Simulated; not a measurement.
## Formation energy of MgPd

```
CELL_PARAMETERS angstrom
3.18923 0.00000 0.00000
0.00000 3.18923 0.00000
0.00000 0.00000 3.18923
ATOMIC_POSITIONS crystal
Mg 0.00000 0.00000 0.00000
Pd 0.50000 0.50000 0.50000
```

The cell comes from a relaxation on PAW files under the same functional, begun from a database entry that needn't be the ground state.

All numbers are PBE results (scalar-relativistic) from the program, with a Γ-centred 13×13×13 k mesh, Fermi–Dirac smearing of 0.05 eV, no spin polarisation. Methods: LAPW: all electrons, basis error target 0.5 meV/atom; PAW: frozen-core files, cutoff 420 eV; crystal datasets: all electrons, by PAW datasets that the program makes for each cell.

The elements are taken as Mg hcp, Pd fcc, each relaxed on PAW files under the same functional and computed by the same method as the compound; zero-point and thermal terms are left out.

What is the formation energy by LAPW, and how far do the other methods lie from it?

-0.722 eV/atom; PAW -0.6 meV/atom; crystal datasets +0.1 meV/atom. The compound is bound against these elements; other compounds of the system weren't compared.

Give the LAPW value for one formula unit in kJ/mol.

-0.722 eV/atom × 2 atoms × 96.485 kJ/(mol·eV) = -139.3 kJ/mol, at zero temperature and without zero-point motion.

Time and hardware: 3 timed runs behind this (inputs of 2 atoms) took 2.8 to 19 s of wall time each, on one thread of Arm Neoverse V2. Launch command: `dft run input.yaml --threads 1 --pin off --max-ram 2048MiB --backend cpu --events-out ev --progress --plain --runs-dir out`. The hosts were shared, so the times are rough. The program was a development build.
